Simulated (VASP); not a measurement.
# Mg2Ge in VASP: work function with PBE+D3(BJ)

Aim: the work function of Mg2Ge with PBE+D3(BJ).

Everything below comes from runs of VASP 6.6.1. Logs are shortened: lines on timing, memory, paths and dates and some standing lists are left out, and cuts for length are marked.

### 1 Starting point

The cell holds a slab with vacuum, 15 atoms: a = 4.469 Å, b = 4.469 Å, c = 30.419 Å, α = 90.00°, β = 90.00°, γ = 120.00°.

The cell was built by a generator and needn't be a form met in nature.

### 2 Work function, PBE+D3(BJ)

Input file INCAR:

```
PREC     = Accurate       # precision mode
ENCUT    = 520            # plane-wave cutoff, eV
EDIFF    = 1E-7           # SCF threshold, eV
ISMEAR   = 0              # smearing method
SIGMA    = 0.03           # smearing width, eV
LREAL    = False          # projectors in reciprocal space
LASPH    = True           # aspherical terms in the spheres
NELM     = 60             # most SCF steps
ALGO     = Fast           # electronic algorithm
ISIF     = 2              # what is computed and relaxed
LWAVE    = False          # write WAVECAR
LCHARG   = True           # write CHGCAR
LDIPOL   = True         
IDIPOL   = 3            
DIPOL    = 0.5 0.5 0.500
GGA      = PE             # functional
IVDW     = 12             # dispersion correction
LVHAR    = True         
LVACPOTAV= True         
KPAR     = 4
```

Input file KPOINTS:

```
regular mesh
0
Gamma
  7 7 1
```

Input file POSCAR:

```
Mg2Ge                                   
1.0
    4.4686037300      0.0000000000      0.0000000000
   -2.2343018700      3.8699243300      0.0000000000
    0.0000000000      0.0000000000     30.4186534000
  Mg              Ge            
    10     5
Direct
     0.0000000000000000    0.0000000000000000    0.2346945004521073
     0.3333330000000032    0.6666669999999968    0.2903331548350762
     0.6666669999999968    0.3333330000000032    0.3488991526827686
     0.0000000000000000    0.0000000000000000    0.4097545510441558
     0.3333330000000032    0.6666669999999968    0.4699586592661413
     0.6666669999999968    0.3333330000000032    0.5300413407338589
     0.0000000000000000    1.0000000000000000    0.5902487089558440
     0.3333330000000032    0.6666669999999968    0.6511008473172313
     0.6666669999999968    0.3333330000000032    0.7096701051649237
     0.0000000000000000    0.0000000000000000    0.7653054995478927
     0.6666669999999968    0.3333330000000032    0.2567318749564214
     0.3333330000000032    0.6666669999999968    0.3798959567348907
     0.0000000000000000    0.0000000000000000    0.5000016299999999
     0.6666669999999968    0.3333330000000032    0.6201040432651094
     0.3333330000000032    0.6666669999999968    0.7432681250435784
```

Potentials or basis: VASP PAW PBE potentials, release 64 (Mg, Ge_d).

Launch:

```bash
cat potpaw_PBE.64/Mg/POTCAR potpaw_PBE.64/Ge_d/POTCAR > POTCAR
mpirun -np 4 vasp_std > vasp.out
```

OUTCAR:

```text
PREC = Accurate
   ENCUT = 520
   EDIFF = 1E-7
   ISMEAR = 0
   LREAL = False
   LASPH = True
   NELM = 60
   ISIF = 2
   GGA = PE
   IVDW = 12
 IVDW          = 12

 ion  position               nearest neighbor table
   1  0.000  0.000  0.235-  11 2.67  11 2.67  11 2.67   2 3.09   2 3.09   2 3.09
   2  0.333  0.667  0.290-  12 2.72  11 2.78  11 2.78  11 2.78   1 3.09   1 3.09   1 3.09   3 3.14
                             3 3.14   3 3.14
   3  0.667  0.333  0.349-  12 2.75  12 2.75  12 2.75  11 2.80   2 3.14   2 3.14   2 3.14   4 3.18
                             4 3.18   4 3.18
   4  0.000  0.000  0.410-  12 2.74  12 2.74  12 2.74  13 2.75   5 3.16   5 3.16   5 3.16   3 3.18
                             3 3.18   3 3.18
   5  0.333  0.667  0.470-  13 2.74  13 2.74  13 2.74  12 2.74   6 3.16   6 3.16   6 3.16   4 3.16
                             4 3.16   4 3.16
   6  0.667  0.333  0.530-  13 2.74  13 2.74  13 2.74  14 2.74   5 3.16   5 3.16   5 3.16   7 3.16
                             7 3.16   7 3.16
   7  0.000  0.000  0.590-  14 2.74  14 2.74  14 2.74  13 2.75   6 3.16   6 3.16   6 3.16   8 3.18
                             8 3.18   8 3.18
   8  0.333  0.667  0.651-  14 2.75  14 2.75  14 2.75  15 2.80   9 3.14   9 3.14   9 3.14   7 3.18
                             7 3.18   7 3.18
   9  0.667  0.333  0.710-  14 2.72  15 2.77  15 2.77  15 2.78  10 3.09  10 3.09  10 3.09   8 3.14
                             8 3.14   8 3.14
  10  0.000  0.000  0.765-  15 2.67  15 2.67  15 2.67   9 3.09   9 3.09   9 3.09
  11  0.667  0.333  0.257-   1 2.67   1 2.67   1 2.67   2 2.78   2 2.78   2 2.78   3 2.80
  12  0.333  0.667  0.380-   2 2.72   4 2.74   4 2.74   4 2.74   5 2.74   3 2.75   3 2.75   3 2.75

  13  0.000  0.000  0.500-   6 2.74   6 2.74   6 2.74   5 2.74   5 2.74   5 2.74   4 2.75   7 2.75

  14  0.667  0.333  0.620-   9 2.72   7 2.74   7 2.74   7 2.74   6 2.74   8 2.75   8 2.75   8 2.75

  15  0.333  0.667  0.743-  10 2.67  10 2.67  10 2.67   9 2.77   9 2.77   9 2.78   8 2.80

  LATTYP: Found a hexagonal cell.
 ALAT       =     4.4686037300
 C/A-ratio  =     6.8071942016

  Lattice vectors:

 A1 = (   4.4686037300,   0.0000000000,   0.0000000000)
 A2 = (  -2.2343018700,   3.8699243300,   0.0000000000)
 A3 = (   0.0000000000,   0.0000000000,  30.4186534000)

Analysis of symmetry for initial positions (statically):
=====================================================================
 Subroutine PRICEL returns:
 Original cell was already a primitive cell.

 Routine SETGRP: Setting up the symmetry group for a
 hexagonal supercell.

 Subroutine GETGRP returns: Found 12 space group operations
 (whereof 12 operations were pure point group operations)
 out of a pool of 24 trial point group operations.

The static configuration has the point symmetry D_3d.

Analysis of symmetry for dynamics (positions and initial velocities):
=====================================================================
 Subroutine PRICEL returns:
 Original cell was already a primitive cell.

 Routine SETGRP: Setting up the symmetry group for a
 hexagonal supercell.

 Subroutine GETGRP returns: Found 12 space group operations
 (whereof 12 operations were pure point group operations)
 out of a pool of 24 trial point group operations.

The dynamic configuration has the point symmetry D_3d.

 Subroutine INISYM returns: Found 12 space group operations
 (whereof 12 operations are pure point group operations),
 and found     1 'primitive' translations

----------------------------------------------------------------------------------------

                                     Primitive cell

  volume of cell :     526.0346

  direct lattice vectors                    reciprocal lattice vectors
     4.468603730  0.000000000  0.000000000     0.223783549  0.129201493  0.000000000
    -2.234301870  3.869924330  0.000000000     0.000000000  0.258402985  0.000000000
     0.000000000  0.000000000 30.418653400     0.000000000  0.000000000  0.032874565

  length of vectors
     4.468603730  4.468603716 30.418653400     0.258402985  0.258402985  0.032874565

  position of ions in fractional coordinates (direct lattice)
     0.000000000  0.000000000  0.234694500
     0.333333000  0.666667000  0.290333155
     0.666667000  0.333333000  0.348899153
     0.000000000  0.000000000  0.409754551
     0.333333000  0.666667000  0.469958659
     0.666667000  0.333333000  0.530041341
     0.000000000  0.000000000  0.590248709
     0.333333000  0.666667000  0.651100847
     0.666667000  0.333333000  0.709670105
     0.000000000  0.000000000  0.765305500
     0.666667000  0.333333000  0.256731875
     0.333333000  0.666667000  0.379895957
     0.000000000  0.000000000  0.500001630
     0.666667000  0.333333000  0.620104043
     0.333333000  0.666667000  0.743268125
[... 52 lines left out ...]
  0.285714  0.142857  0.000000     12.000000
  0.428571  0.142857  0.000000      6.000000
  0.285714  0.285714  0.000000      6.000000
   k-points           NKPTS =      8   k-points in BZ     NKDIM =      8   number of bands    NBANDS=     54
   number of dos      NEDOS =    301   number of ions     NIONS =     15
   total plane-waves  NPLWV = 311040
   dimension x,y,z NGX =    36 NGY =   36 NGZ =  240
   dimension x,y,z NGXF=    72 NGYF=   72 NGZF=  480
   ions per type =              10   5
   NGX,Y,Z   is equivalent  to a cutoff of  13.39, 13.39, 13.12 a.u.
   NGXF,Y,Z  is equivalent  to a cutoff of  26.79, 26.79, 26.23 a.u.
 SYSTEM =  unknown system
   PREC   = accura    normal or accurate (medium, high low for compatibility)
   ISTART =      0    job   : 0-new  1-cont  2-samecut
   ICHARG =      2    charge: 1-file 2-atom 10-const
   ISPIN  =      1    spin polarized calculation?
   LNONCOLLINEAR =      F non collinear calculations
   LSORBIT =      F    spin-orbit coupling
   LASPH  =      T    aspherical Exc in radial PAW
   ENCUT  =  520.0 eV  38.22 Ry    6.18 a.u.   8.31  8.31 56.56*2*pi/ulx,y,z
   NELM   =     60;   NELMIN=  2; NELMDL= -5     # of ELM steps
   EDIFF  = 0.1E-06   stopping-criterion for ELM
   LREAL  =      F    real-space projection
   EDIFFG = 0.1E-05   stopping-criterion for IOM
   NSW    =      0    number of steps for IOM
   IBRION =     -1    ionic relax: 0-MD 1-quasi-New 2-CG
   NFREE  =      0    steps in history (QN), initial steepest desc. (CG)
   ISIF   =      2    stress and relaxation
   ISYM   =      2    0-nonsym 1-usesym 2-fastsym
   POTIM  = 0.5000    time-step for ionic-motion
   TEBEG  =    0.0;   TEEND  =   0.0 temperature during run
   PSTRESS=    0.0 pullay stress
   NELECT =      90.0000    total number of electrons
   NUPDOWN=      -1.0000    fix difference up-down
   EMIN   =  10.00;   EMAX   =-10.00  energy-range for DOS
   EFERMI =   0.00;   METHOD = LEGACY
   ISMEAR =     0;   SIGMA  =   0.03  broadening in eV -4-tet -1-fermi 0-gaus
   EFERMI_NEDOS =   21; number of points for ismear=-14 and -15
   IALGO  =     68    algorithm
   IMIX   =      4    mixing-type and parameters
     AMIX     =   0.40;   BMIX     =  1.00
     AMIX_MAG =   1.60;   BMIX_MAG =  1.00
  volume/ion in A,a.u.               =      35.07       236.66
  Fermi-wavevector in a.u.,A,eV,Ry     =   0.908833  1.717446 11.238113  0.825978
  Thomas-Fermi vector in A             =   2.032806
   LORBIT       =      0    0 simple, 1 ext, 2 COOP (PROOUT), +10 PAW based schemes
   GGA     = PE    functional components
   LHFCALC =     F    Hartree Fock is set to
   AEXX    =    0.0000 exact exchange contribution
   IVDW    =    12    specifies the selected vdW correction
   LEPSILON=     F    determine dielectric tensor
   LRPA    =     F    only Hartree local field effects (RPA)
 non-spin polarized calculation
 RMM-DIIS sequential band-by-band and
 Gauss-broadening in eV      SIGMA  =   0.03
  energy-cutoff  :      520.00
  volume of cell :      526.03
 maximum number of plane-waves:     14241
 NGX is ok and might be reduce to    36
   NGX = 17   NGY = 17   NGZ =113

 number of electron      90.0000015 magnetization

 dipolmoment           0.000000      0.000000     -0.000670 electrons x Angstroem

 Free energy of the ion-electron system (eV)
  ---------------------------------------------------
  ext. energy  EPLUGINS =         0.00000000
  ---------------------------------------------------
  free energy    TOTEN  =       -40.47510927 eV

  energy without entropy =      -40.47510927  energy(sigma->0) =      -40.47510927

 E-fermi :   1.0757     XC(G=0):  -6.0380

 val. band max:        0.9411588354   @ k =   0.0000   0.0000   0.0000
 cond. band min:       1.3815154150   @ k =   0.4286   0.0000   0.0000
 fundamental gap:      0.4403565796
 Fermi energy:         1.0757047859

 k-point     1 :       0.0000    0.0000    0.0000
  band No.  band energies     occupation
      1     -22.7118      2.00000
      2     -22.7098      2.00000
      3     -22.7098      2.00000
      4     -22.7052      2.00000
      5     -22.7049      2.00000
      6     -22.7032      2.00000
[... 445 lines left out ...]
     53       4.0228      0.00000
     54       4.8227      0.00000

------------------------ aborting loop because EDIFF is reached ----------------------------------------

 Edisp (eV)   -4.04902

 E8    (eV) :    -1.8114

  FORCE on cell =-STRESS in cart. coord.  units (eV):
  Direction    XX          YY          ZZ          XY          YZ          ZX
  --------------------------------------------------------------------------------------
  -------------------------------------------------------------------------------------
  Total      -0.76431    -0.76431    -0.46124     0.00000     0.00000     0.00000
  in kB      -2.32790    -2.32790    -1.40483     0.00000     0.00000     0.00000
  external pressure =       -2.02 kB  Pullay stress =        0.00 kB

 VOLUME and BASIS-vectors are now :
 -----------------------------------------------------------------------------
  energy-cutoff  :      520.00
  volume of cell :      526.03
      direct lattice vectors                 reciprocal lattice vectors
     4.468603730  0.000000000  0.000000000     0.223783549  0.129201493  0.000000000
    -2.234301870  3.869924330  0.000000000     0.000000000  0.258402985  0.000000000
     0.000000000  0.000000000 30.418653400     0.000000000  0.000000000  0.032874565

 POSITION                                       TOTAL-FORCE (eV/Angst)
 -----------------------------------------------------------------------------------
      0.00000      0.00000      7.13909        -0.000000     -0.000000      0.008973
     -0.00000      2.57995      8.83154        -0.000000      0.000000     -0.003414
      2.23430      1.28997     10.61304        -0.000000     -0.000000      0.005777
      0.00000      0.00000     12.46418        -0.000000      0.000000      0.003731
     -0.00000      2.57995     14.29551        -0.000000     -0.000000      0.000478
      2.23430      1.28997     16.12314        -0.000000      0.000000     -0.000478
      0.00000      0.00000     17.95457        -0.000000     -0.000000     -0.003731
     -0.00000      2.57995     19.80561        -0.000000      0.000000     -0.005777
      2.23430      1.28997     21.58721        -0.000000     -0.000000      0.003414
      0.00000      0.00000     23.27956        -0.000000      0.000000     -0.008973
      2.23430      1.28997      7.80944        -0.000000     -0.000000      0.010374
     -0.00000      2.57995     11.55592         0.000000      0.000000      0.007392
      0.00000      0.00000     15.20938        -0.000000      0.000000      0.000000
      2.23430      1.28997     18.86273         0.000000     -0.000000     -0.007392
     -0.00000      2.57995     22.60922         0.000000      0.000000     -0.010374
 -----------------------------------------------------------------------------------
    total drift:                                0.000000     -0.000000     -0.058938

  FREE ENERGIE OF THE ION-ELECTRON SYSTEM (eV)
  ---------------------------------------------------
  free  energy   TOTEN  =       -44.5241308972 eV

  energy  without entropy=      -44.5241308972  energy(sigma->0) =      -44.52413090

 vacuum level on the upper side and lower side of the slab         4.143         4.150
```

Run time: 2.7 min. Hardware: 4 MPI ranks of Intel Xeon Platinum 8559C (Emerald Rapids), shared host; peak memory 0.74 GiB.

What came out:

* Free energy: -44.5241 eV
* Largest force: 0.010 eV/Å
* Band gap on the k mesh: 0.44 eV, indirect (least direct gap 0.92 eV)
* Dispersion energy per atom: -0.270 eV
* Ionisation potential of the upper face: 3.20 eV

Forces in eV/Å, atoms in the order of the input:
```
Mg   0.000  0.000  0.009
Mg   0.000  0.000 -0.003
Mg   0.000  0.000  0.006
Mg   0.000  0.000  0.004
Mg   0.000  0.000  0.000
Mg   0.000  0.000  0.000
Mg   0.000  0.000 -0.004
Mg   0.000  0.000 -0.006
Mg   0.000  0.000  0.003
Mg   0.000  0.000 -0.009
Ge   0.000  0.000  0.010
Ge   0.000  0.000  0.007
Ge   0.000  0.000  0.000
Ge   0.000  0.000 -0.007
Ge   0.000  0.000 -0.010
```

Levels at points of the mesh, in eV from the valence-band top:
| k point | band 41 | band 42 | band 43 | band 44 | band 45 | band 46 | band 47 | band 48 | band 49 | band 50 |
| --- | --- | --- | --- | --- | --- | --- | --- | --- | --- | --- |
| (0.00, 0.00, 0.00) | -0.33 | -0.15 | -0.15 | 0.00 | 0.00 | 0.92 | 1.27 | 1.39 | 1.50 | 1.72 |
